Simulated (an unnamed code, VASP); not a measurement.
**One calculation of Ca2Se, two programs**

INCAR

```
SYSTEM = Ca2Se
PREC = Accurate
ENCUT = 600
EDIFF = 1E-6
ISMEAR = 0
SIGMA = 0.1
LREAL = .False.
LASPH = .True.
NELM = 100
ALGO = Normal
ISIF = 3
LWAVE = .False.
LCHARG = .False.
GGA = PE
IBRION = 2
NSW = 100
EDIFFG = -0.01
```

KPOINTS

```
regular mesh
0
Gamma
  12 12 8
  0 0 0
```

Contents of POSCAR:

```
Ca2Se
1.0
    4.0829698941      0.0000000000      0.0000000000
   -2.0414849471      3.5359556512      0.0000000000
    0.0000000000      0.0000000000      6.8303909816
Ca Se
2 1
Direct
    0.6666666667      0.3333333333      0.7407513498
    0.3333333333      0.6666666667      0.2592486502
    0.0000000000      0.0000000000      0.0000000000
```

Input for the unnamed code:

```yaml
crystal:
  lattice:
    - [4.0829698941, 0.0, 0.0]
    - [-2.0414849471, 3.5359556512, 0.0]
    - [0.0, 0.0, 6.8303909816]
  atoms:
    - { symbol: Ca, position: [0.6666666667, 0.3333333333, 0.7407513498] }
    - { symbol: Ca, position: [0.3333333333, 0.6666666667, 0.2592486502] }
    - { symbol: Se, position: [0.0, 0.0, 0.0] }
basis:
  ecutwfc: 420
kpoints:
  mp_grid: { grid: [12, 12, 8] }
hamiltonian:
  xc: pbe
scf:
  occupations: { method: gaussian, width: 0.1 }
output:
  forces: true
  stress: true
  eigenvalues: true
  write_density: true
  write_potential: true
  elf: true
  volumetric_format: npy
relax:
  adjacent_minimum: "off"
  f_tol: 0.01
  max_steps: 80
  cell: { stress_tol: 0.05 }
```

Change from the starting cell: species swapped into the VSe2 type (P-3m1, No. 164).

Alike in both runs: task relaxation of cell and atoms; functional PBE; k mesh 12 × 12 × 8; occupations gaussian, width 0.1 eV; no spin polarisation.

|  | VASP | unnamed code |
| --- | --- | --- |
| version | VASP 6.6.1 | unnamed code |
| potentials or method | VASP PAW PBE potentials, release 64 (Ca_sv, Se) | scalar-relativistic, plane waves, PAW |
| plane-wave cutoff (eV) | 600 | 420 |
| valence electrons in the cell | 26 | 36 |

```tsv
	VASP	unnamed code	unnamed code less VASP
gap on the k mesh at the Fermi level, each at its own relaxed structure (eV)	none	none	-
relaxed volume (Å³/atom)	33.20	33.11	-0.086
relaxed cell length with the largest relative difference (Å)	4.116	4.111	-0.0044
energy change over the relaxation (meV/atom)	-1	-1	+0.2
```

A gap of «none» marks a metal or a gap that the smearing closes. The two sets of potentials don't hold the same shells in valence.

Time and hardware:

|  | unnamed code | VASP |
| --- | --- | --- |
| wall time | 60 s | not given |
| run on | 1 thread | 1 core |
| processor | Intel Xeon Platinum 8488C (Sapphire Rapids) | Intel Xeon Platinum 8488C (Sapphire Rapids) |
| launch command | `dft run input.yaml --threads 1 --pin off --max-ram 2560MiB --backend cpu --events-out ev --progress --plain --runs-dir out` | `mpirun -np 1 vasp_std > vasp.out` |

Each time is that of a single run on a shared host, so it is rough. The unnamed code's time covers its whole relaxation, of 6 steps. The unnamed code was a development build. These times show the scale of the cost.
